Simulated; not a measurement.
The cell below belongs to a search over invented structures; it isn't taken from experiment.

Input and command of a plane-wave DFT calculation:

```yaml
crystal:
  lattice:
    - [2.9736157664, 0.0, 0.0]
    - [0.0, 2.9736157664, 0.0]
    - [0.0, 0.0, 8.466584852]
  atoms:
    - { symbol: Ti, position: [0.0, 0.0, 0.7574764405] }
    - { symbol: Ti, position: [0.5, 0.5, 0.0] }
    - { symbol: Ti, position: [0.0, 0.0, 0.2425235595] }
    - { symbol: Al, position: [0.5, 0.5, 0.5] }
    - { symbol: "N", position: [0.0, 0.0, 0.0] }
    - { symbol: "N", position: [0.5, 0.5, 0.2598450843] }
    - { symbol: "N", position: [0.0, 0.0, 0.5] }
    - { symbol: "N", position: [0.5, 0.5, 0.7401549157] }
basis:
  ecutwfc: 420
kpoints:
  mp_grid: { grid: [12, 12, 6] }
hamiltonian:
  xc: pbe
scf:
  occupations: { method: gaussian, width: 0.1 }
output:
  forces: true
  stress: true
  eigenvalues: true
  write_density: true
  write_potential: true
  elf: true
  volumetric_format: npy
relax:
  adjacent_minimum: "off"
  f_tol: 0.01
  max_steps: 80
  cell: { stress_tol: 0.05 }
```

```bash
dft run input.yaml --threads 1 --pin off --max-ram 2560MiB --backend cpu --events-out ev --progress --plain --runs-dir out
```

Processor: Intel(R) Xeon(R) Processor @ 2.50GHz (Skylake/Cascade Lake), 1 thread, on a host shared with other jobs.

**Question.** How long does it run, and how much memory does it take?

**Answer.** About 2.8 min, peak memory 0.55 GiB. It solves 38 bands at 112 k points (after reduction by symmetry) with about 1401 plane waves (on the last cell), in 26 SCF iterations over 4 ionic steps.
